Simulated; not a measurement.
## Two states of MnO$_{2}$

```xyz
3
Lattice="-2.2064 4.3774 2.1821 2.2667 -0.0347 2.3117 2.2065 2.1760 0.0255" Properties=species:S:1:pos:R:3 pbc="T T T"
Mn    4.2252    2.1591    2.2850
O     2.2273    2.1084    2.3948
O    -0.1250    4.7056    2.2120
```

Level: r2SCAN; 500 eV; 4×6×7 (shifted by 0.5, 0, 0 steps) mesh; fermi-dirac occupations (width 0.1 eV); the program, fixed geometry.

State A: Mn1 up, O2 down (collinear spin). State B: no moments (no spin polarisation).

Q: Compare the two self-consistent states.

A: State A is lower by 833.5 meV an atom at zero smearing; in free energy at this smearing B lies +803.0 meV an atom from A.

| state | free energy (meV/atom) | largest moment in a small sphere (μB) | net moment (μB/cell) | gap on mesh (eV) | pressure (GPa) | largest force (eV/Å) |
| --- | --- | --- | --- | --- | --- | --- |
| A | 0.0 | 3.03 | 3.00 | 0.44 | -27.6 | 3.51 |
| B | 803.0 | 0.00 | 0.00 | metal | -37.1 | 4.29 |

Origin: a cell with a point defect, so it need not be a known compound. Caveats: an odd or shifted mesh can miss the band edges, so this level's true gap may be smaller; atoms or cell far from equilibrium; odd electron count without spin polarisation, so a magnetic state may lie lower; the k mesh is coarse if the cell is a metal.

Of two timed runs behind this (inputs of 3 atoms), the shorter needed 31 s of wall time and the longer 47 s, on one thread of Intel Xeon 6975P-C (Granite Rapids). Launch command: `dft run input.yaml --threads 1 --pin off --max-ram 2560MiB --backend cpu --events-out ev --progress --plain --runs-dir out`. The hosts were shared, so the times are rough. The program was a development build.
